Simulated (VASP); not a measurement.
# BaZrO3 (Pm-3m) in VASP: settings compared, part 2 of 3

VASP 6.6.1. The steps go on from the part before.

### Step 5. Relaxation of cell and atoms, PBE

This run uses another cell than the first one, of 15.19 Å³/atom, 1.032 times its volume.

Input file INCAR:

```
  PREC = Accurate
  ENCUT = 600
  EDIFF = 1E-7
  ISMEAR = 0
  SIGMA = 0.03
  LREAL = False
  LASPH = True
  NELM = 80
  ALGO = Normal
  ISIF = 3
  LWAVE = False
  LCHARG = False
  GGA = PE
  IBRION = 2
  NSW = 90
  EDIFFG = -0.005
```

Input file KPOINTS:

```
Automatic mesh
0
Gamma
  6 6 6
```

Input file POSCAR:

```
BaZrO3                                  
1.0
    4.2351027731      0.0000000000      0.0000000000
    0.0000000000      4.2351027731      0.0000000000
   -0.0000000000     -0.0000000000      4.2351027731
  Ba              Zr              O             
     1     1     3
Direct
     0.5000000000000000    0.5000000000000000    0.5000000000000000
     0.0000000000000000    0.0000000000000000    0.0000000000000000
     0.5000000000000000    0.0000000000000000    0.0000000000000000
     0.0000000000000000    0.5000000000000000    0.0000000000000000
     0.0000000000000000    0.0000000000000000    0.5000000000000000
```

Potentials or basis: VASP PAW PBE potentials, release 64 (Ba_sv, Zr_sv, O).

Run with:

```
$ cat potpaw_PBE.64/Ba_sv/POTCAR potpaw_PBE.64/Zr_sv/POTCAR potpaw_PBE.64/O/POTCAR > POTCAR
$ mpirun -np 1 vasp_std > vasp.out
```

OUTCAR:

```text
PREC = Accurate
   ENCUT = 600
   EDIFF = 1E-7
   ISMEAR = 0
   LREAL = False
   LASPH = True
   NELM = 80
   ISIF = 3
   GGA = PE
   IBRION = 2
   NSW = 90
   EDIFFG = -0.005

 ion  position               nearest neighbor table
   1  0.500  0.500  0.500-   3 2.99   4 2.99   5 2.99   3 2.99   4 2.99   3 2.99   5 2.99   3 2.99
                             4 2.99   5 2.99   4 2.99   5 2.99   2 3.67   2 3.67   2 3.67   2 3.67
   2  0.000  0.000  0.000-   3 2.12   4 2.12   5 2.12   5 2.12   4 2.12   3 2.12   1 3.67   1 3.67
                             1 3.67   1 3.67   1 3.67   1 3.67   1 3.67   1 3.67
   3  0.500  0.000  0.000-   2 2.12   2 2.12   1 2.99   1 2.99   1 2.99   1 2.99
   4  0.000  0.500  0.000-   2 2.12   2 2.12   1 2.99   1 2.99   1 2.99   1 2.99
   5  0.000  0.000  0.500-   2 2.12   2 2.12   1 2.99   1 2.99   1 2.99   1 2.99

  LATTYP: Found a simple cubic cell.
 ALAT       =     4.2351027731

  Lattice vectors:

 A1 = (   4.2351027731,   0.0000000000,   0.0000000000)
 A2 = (   0.0000000000,   4.2351027731,   0.0000000000)
 A3 = (   0.0000000000,   0.0000000000,   4.2351027731)

Analysis of symmetry for initial positions (statically):
=====================================================================
 Subroutine PRICEL returns:
 Original cell was already a primitive cell.

 Routine SETGRP: Setting up the symmetry group for a
 simple cubic supercell.

 Subroutine GETGRP returns: Found 48 space group operations
 (whereof 48 operations were pure point group operations)
 out of a pool of 48 trial point group operations.

The static configuration has the point symmetry O_h .

Analysis of symmetry for dynamics (positions and initial velocities):
=====================================================================
 Subroutine PRICEL returns:
 Original cell was already a primitive cell.

 Routine SETGRP: Setting up the symmetry group for a
 simple cubic supercell.

 Subroutine GETGRP returns: Found 48 space group operations
 (whereof 48 operations were pure point group operations)
 out of a pool of 48 trial point group operations.

The dynamic configuration has the point symmetry O_h .

 Subroutine INISYM returns: Found 48 space group operations
 (whereof 48 operations are pure point group operations),
 and found     1 'primitive' translations

----------------------------------------------------------------------------------------

                                     Primitive cell

  volume of cell :      75.9612

  direct lattice vectors                    reciprocal lattice vectors
     4.235102773  0.000000000  0.000000000     0.236121779  0.000000000  0.000000000
     0.000000000  4.235102773  0.000000000     0.000000000  0.236121779  0.000000000
     0.000000000  0.000000000  4.235102773     0.000000000  0.000000000  0.236121779

  length of vectors
     4.235102773  4.235102773  4.235102773     0.236121779  0.236121779  0.236121779

  position of ions in fractional coordinates (direct lattice)
     0.500000000  0.500000000  0.500000000
     0.000000000  0.000000000  0.000000000
     0.500000000  0.000000000  0.000000000
     0.000000000  0.500000000  0.000000000
     0.000000000  0.000000000  0.500000000

  ion indices of the primitive-cell ions
   primitive index   ion index
                 1           1
                 2           2
                 3           3
                 4           4
                 5           5

----------------------------------------------------------------------------------------

 KPOINTS: Automatic mesh

Automatic generation of k-mesh.
 Grid dimensions read from file:
 generate k-points for:    6    6    6

 Generating k-lattice:

  Cartesian coordinates                     Fractional coordinates (reciprocal lattice)
     0.039353630  0.000000000  0.000000000     0.166666667  0.000000000  0.000000000
     0.000000000  0.039353630  0.000000000     0.000000000  0.166666667  0.000000000
     0.000000000  0.000000000  0.039353630     0.000000000  0.000000000  0.166666667

  Length of vectors
     0.039353630  0.039353630  0.039353630

  Shift w.r.t. Gamma in fractional coordinates (k-lattice)
     0.000000000  0.000000000  0.000000000

 Subroutine IBZKPT returns following result:
 ===========================================

 Found     20 irreducible k-points:

 Following reciprocal coordinates:
            Coordinates               Weight
  0.000000  0.000000  0.000000      1.000000
  0.166667  0.000000  0.000000      6.000000
  0.333333  0.000000  0.000000      6.000000
  0.500000  0.000000  0.000000      3.000000
  0.166667  0.166667  0.000000     12.000000
  0.333333  0.166667  0.000000     24.000000
[... 12 lines left out ...]
  0.500000  0.500000  0.333333      6.000000
  0.500000  0.500000  0.500000      1.000000
   k-points           NKPTS =     20   k-points in BZ     NKDIM =     20   number of bands    NBANDS=     24
   number of dos      NEDOS =    301   number of ions     NIONS =      5
   total plane-waves  NPLWV =  46656
   dimension x,y,z NGX =    36 NGY =   36 NGZ =   36
   dimension x,y,z NGXF=    72 NGYF=   72 NGZF=   72
   ions per type =               1   1   3
   NGX,Y,Z   is equivalent  to a cutoff of  14.13, 14.13, 14.13 a.u.
   NGXF,Y,Z  is equivalent  to a cutoff of  28.26, 28.26, 28.26 a.u.
 SYSTEM =  unknown system
   PREC   = accura    normal or accurate (medium, high low for compatibility)
   ISTART =      0    job   : 0-new  1-cont  2-samecut
   ICHARG =      2    charge: 1-file 2-atom 10-const
   ISPIN  =      1    spin polarized calculation?
   LNONCOLLINEAR =      F non collinear calculations
   LSORBIT =      F    spin-orbit coupling
   LASPH  =      T    aspherical Exc in radial PAW
   ENCUT  =  600.0 eV  44.10 Ry    6.64 a.u.   8.46  8.46  8.46*2*pi/ulx,y,z
   NELM   =     80;   NELMIN=  2; NELMDL= -5     # of ELM steps
   EDIFF  = 0.1E-06   stopping-criterion for ELM
   LREAL  =      F    real-space projection
   EDIFFG = -.5E-02   stopping-criterion for IOM
   NSW    =     90    number of steps for IOM
   IBRION =      2    ionic relax: 0-MD 1-quasi-New 2-CG
   NFREE  =      1    steps in history (QN), initial steepest desc. (CG)
   ISIF   =      3    stress and relaxation
   ISYM   =      2    0-nonsym 1-usesym 2-fastsym
   POTIM  = 0.5000    time-step for ionic-motion
   TEBEG  =    0.0;   TEEND  =   0.0 temperature during run
   PSTRESS=    0.0 pullay stress
   NELECT =      40.0000    total number of electrons
   NUPDOWN=      -1.0000    fix difference up-down
   EMIN   =  10.00;   EMAX   =-10.00  energy-range for DOS
   EFERMI =   0.00;   METHOD = LEGACY
   ISMEAR =     0;   SIGMA  =   0.03  broadening in eV -4-tet -1-fermi 0-gaus
   EFERMI_NEDOS =   21; number of points for ismear=-14 and -15
   IALGO  =     38    algorithm
   IMIX   =      4    mixing-type and parameters
     AMIX     =   0.40;   BMIX     =  1.00
     AMIX_MAG =   1.60;   BMIX_MAG =  1.00
  volume/ion in A,a.u.               =      15.19       102.52
  Fermi-wavevector in a.u.,A,eV,Ry     =   1.321998  2.498214 23.778621  1.747679
  Thomas-Fermi vector in A             =   2.451711
   LORBIT       =      0    0 simple, 1 ext, 2 COOP (PROOUT), +10 PAW based schemes
   GGA     = PE    functional components
   LHFCALC =     F    Hartree Fock is set to
   AEXX    =    0.0000 exact exchange contribution
   IVDW    =     0    specifies the selected vdW correction
   LEPSILON=     F    determine dielectric tensor
   LRPA    =     F    only Hartree local field effects (RPA)
 conjugate gradient relaxation of ions
 non-spin polarized calculation
 Gauss-broadening in eV      SIGMA  =   0.03
  energy-cutoff  :      600.00
  volume of cell :       75.96
 maximum number of plane-waves:      2560
 NGX is ok and might be reduce to    36
   NGX = 17   NGY = 17   NGZ = 17

--------------------------------------- Ionic step        1  -------------------------------------------

 number of electron      40.0000023 magnetization

 Free energy of the ion-electron system (eV)
  ---------------------------------------------------
  ext. energy  EPLUGINS =         0.00000000
  ---------------------------------------------------
  free energy    TOTEN  =       -41.73269027 eV

  energy without entropy =      -41.73269027  energy(sigma->0) =      -41.73269027

------------------------ aborting loop because EDIFF is reached ----------------------------------------

  FORCE on cell =-STRESS in cart. coord.  units (eV):
  Direction    XX          YY          ZZ          XY          YZ          ZX
  --------------------------------------------------------------------------------------
  -------------------------------------------------------------------------------------
  Total       -0.0263922     -0.0263922     -0.0263922      0.0000000     -0.0000000      0.0000000
  in kB       -0.5566645     -0.5566645     -0.5566645      0.0000000     -0.0000000      0.0000000
  external PRESSURE =      -0.5566645 kB  Pullay stress =       0.0000000 kB
[... 63 lines left out ...]
  energy  without entropy=      -41.7326909145  energy(sigma->0) =      -41.73269091

--------------------------------------- Ionic step        3  -------------------------------------------

 number of electron      40.0000023 magnetization

 Free energy of the ion-electron system (eV)
  ---------------------------------------------------
  ext. energy  EPLUGINS =         0.00000000
  ---------------------------------------------------
  free energy    TOTEN  =       -41.73269589 eV

  energy without entropy =      -41.73269589  energy(sigma->0) =      -41.73269589

 E-fermi :   3.8295     XC(G=0): -10.6164

 val. band max:        3.5708885538   @ k =   0.5000   0.5000   0.5000
 cond. band min:       6.6927762935   @ k =   0.0000   0.0000   0.0000
 fundamental gap:      3.1218877398
 Fermi energy:         3.8295491288

 k-point     1 :       0.0000    0.0000    0.0000
  band No.  band energies     occupation
      1     -43.6400      2.00000
      2     -21.8391      2.00000
      3     -21.7607      2.00000
      4     -21.7607      2.00000
      5     -21.7607      2.00000
      6     -12.7463      2.00000
[... 561 lines left out ...]
  FREE ENERGIE OF THE ION-ELECTRON SYSTEM (eV)
  ---------------------------------------------------
  free  energy   TOTEN  =       -41.7326958895 eV

  energy  without entropy=      -41.7326958895  energy(sigma->0) =      -41.73269589

 reached required accuracy - stopping structural energy minimisation
```

Wall time 97 s (1 thread of Intel Xeon Platinum 8488C (Sapphire Rapids), shared host); peak memory 0.24 GiB.

What came out:

```
Free energy                            : -41.7327 eV
Relaxed volume                         : 15.19 Å³/atom
Relaxed cell                           : a = 4.235 Å, b = 4.235 Å, c = 4.235 Å, α = 90.00°, β = 90.00°, γ = 90.00°
Space group after relaxing (to 0.05 Å) : Pm-3m (No. 221)
Energy gained by relaxing              : 0.0 meV/atom
Ionic steps                            : 3
Pressure after relaxing                : 0.0 GPa
Band gap on the k mesh                 : 3.12 eV, indirect (least direct gap 3.38 eV)
```

Final structure:
```
Ba Zr O
1.0
     4.23454    0.00000    0.00000
     0.00000    4.23454    0.00000
     0.00000    0.00000    4.23454
Ba Zr O
1 1 3
Direct
  0.50000 0.50000 0.50000
  0.00000 0.00000 0.00000
  0.50000 0.00000 0.00000
  0.00000 0.50000 0.00000
  0.00000 0.00000 0.50000
```

Caveat: spin-orbit coupling is left out, which moves the levels of the heavy elements.

(Continued in part 3 of 3.)
